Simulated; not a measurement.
TiS2 (1T monolayer) under strain

TiS2 as a 1T monolayer, relaxed with r2SCAN in a plane-wave code. In-plane lattice: a = 3.425 Å, b = 3.425 Å, γ = 120.0°; thickness between the outer nuclei 2.80 Å. Around Ti lie 6 S at 2.42 Å; around S lie 3 Ti at 2.42 Å.

The axes x, y and z are those of this cell:
```
CELL_PARAMETERS angstrom
3.42550 0.00000 0.00000
-1.71275 2.96657 0.00000
0.00000 0.00000 30.11318
ATOMIC_POSITIONS crystal
Ti 0.00000 0.00000 0.29887
S 0.33333 0.66667 0.34540
S 0.66667 0.33333 0.25234
```
The sheet repeats along a and b alone.

Unstrained: The r2SCAN gap is indirect, 0.349 eV (Γ to M), below the direct gap of 0.646 eV at Γ. HSE06 gives an indirect gap of 0.840 eV, from Γ to M; the least direct gap is 1.202 eV at Γ. Meshes: r2SCAN 12×12×1, HSE06 6×6×1. Strains are changes of length per length. After each strain the atoms were relaxed again with r2SCAN within the symmetry that the strain leaves, so tilts or polar shifts that break it weren't tested; points keep the names that they have in the unstrained zone. These are computed values for a spin-unpolarised cell that may be hypothetical; none is a measurement.

Changes of the least gap in eV (an overlap counts as a negative gap):
```json
{"strain": "in-plane biaxial -4.0 %", "area change (%)": "-7.8", "space group": "–", "r2SCAN": "-0.519", "HSE06": "-0.617", "energy rise, r2SCAN (meV/atom)": "36.8"}
{"strain": "in-plane biaxial -3.0 %", "area change (%)": "-5.9", "space group": "–", "r2SCAN": "-0.374", "HSE06": "-0.449", "energy rise, r2SCAN (meV/atom)": "20.7"}
{"strain": "in-plane biaxial -2.0 %", "area change (%)": "-4.0", "space group": "–", "r2SCAN": "-0.247", "HSE06": "-0.286", "energy rise, r2SCAN (meV/atom)": "9.2"}
{"strain": "in-plane biaxial -1.0 %", "area change (%)": "-2.0", "space group": "–", "r2SCAN": "-0.119", "HSE06": "-0.138", "energy rise, r2SCAN (meV/atom)": "2.2"}
{"strain": "in-plane biaxial +1.0 %", "area change (%)": "+2.0", "space group": "–", "r2SCAN": "+0.112", "HSE06": "+0.130", "energy rise, r2SCAN (meV/atom)": "2.2"}
{"strain": "in-plane biaxial +2.0 %", "area change (%)": "+4.0", "space group": "–", "r2SCAN": "+0.217", "HSE06": "+0.252", "energy rise, r2SCAN (meV/atom)": "8.6"}
{"strain": "in-plane biaxial +3.0 %", "area change (%)": "+6.1", "space group": "–", "r2SCAN": "+0.314", "HSE06": "+0.364", "energy rise, r2SCAN (meV/atom)": "18.8"}
{"strain": "in-plane biaxial +4.0 %", "area change (%)": "+8.2", "space group": "–", "r2SCAN": "+0.405", "HSE06": "+0.470", "energy rise, r2SCAN (meV/atom)": "32.7"}
```

In-plane biaxial -4.0 %. r2SCAN: gap 0.35 before, none (overlap 0.17) after (eV); it has closed. HSE06: the gap goes from 0.840 to 0.223 eV (-0.617 eV). Stress change with r2SCAN, compression positive: xx +4.67, yy +4.67 N/m. For HSE06, dE_g/d ln A = 7.6 eV over this step.

In-plane biaxial -3.0 %. r2SCAN: gap 0.35 before, none (overlap 0.03) after (eV); it has closed. HSE06: the gap goes from 0.840 to 0.391 eV (-0.449 eV). Stress change with r2SCAN, compression positive: xx +3.34, yy +3.34 N/m. For HSE06, dE_g/d ln A = 7.4 eV over this step.

In-plane biaxial -2.0 %. HSE06: the gap goes from 0.840 to 0.554 eV (-0.286 eV). Stress change with r2SCAN, compression positive: xx +2.27, yy +2.27 N/m. For HSE06, dE_g/d ln A = 7.1 eV over this step.

In-plane biaxial -1.0 %. HSE06: the gap goes from 0.840 to 0.702 eV (-0.138 eV). Stress change with r2SCAN, compression positive: xx +1.10, yy +1.10 N/m. For HSE06, dE_g/d ln A = 6.9 eV over this step.

In-plane biaxial +1.0 %. HSE06: the gap goes from 0.840 to 0.970 eV (+0.130 eV); with r2SCAN the top three valence levels at Γ, grouped 2+1 from the top over 1353 meV, become 2+1 over 1196 meV. Stress change with r2SCAN, compression positive: xx -1.00, yy -1.00 N/m. For HSE06, dE_g/d ln A = 6.5 eV over this step.

In-plane biaxial +2.0 %. HSE06: the gap goes from 0.840 to 1.092 eV (+0.252 eV); with r2SCAN the top three valence levels at Γ, grouped 2+1 from the top over 1353 meV, become 2+1 over 1049 meV. Stress change with r2SCAN, compression positive: xx -1.92, yy -1.92 N/m. For HSE06, dE_g/d ln A = 6.3 eV over this step.

In-plane biaxial +3.0 %. HSE06: the gap goes from 0.840 to 1.204 eV (+0.364 eV); with r2SCAN the top three valence levels at Γ, grouped 2+1 from the top over 1353 meV, become 2+1 over 911 meV. Stress change with r2SCAN, compression positive: xx -2.76, yy -2.76 N/m. For HSE06, dE_g/d ln A = 6.2 eV over this step.

In-plane biaxial +4.0 %. HSE06: the gap goes from 0.840 to 1.310 eV (+0.470 eV); with r2SCAN the top three valence levels at Γ, grouped 2+1 from the top over 1353 meV, become 2+1 over 781 meV. Stress change with r2SCAN, compression positive: xx -3.52, yy -3.52 N/m. For HSE06, dE_g/d ln A = 6.0 eV over this step.

Where bands overlap the cell is a metal at that level, and these k meshes limit energies, forces and stress. Overlaps of a few tenths of an eV in semilocal functionals can be an artefact that a hybrid or GW lifts.

The meshes of the hybrids are coarse, so their gaps aren't converged to the digits shown.

For some runs the program warns that the potential is rough where the density is thin, which bears on empty states near the vacuum.

The splittings at Γ are without spin-orbit coupling, which regroups them where it is of like size.

Wall times with 3 atoms in the input: r2SCAN single point (9 runs), 7.8 to 9.6 s each on 2 threads; HSE06 single point (9 runs), 19 to 27 s each on one NVIDIA H100 GPU, with 2 threads. They ran on 2 threads of AMD EPYC 7R13 (Zen 3), plus one NVIDIA H100 GPU for 9 of the runs. This isn't a like-for-like benchmark. The hosts were shared with other jobs. The program was a development build.
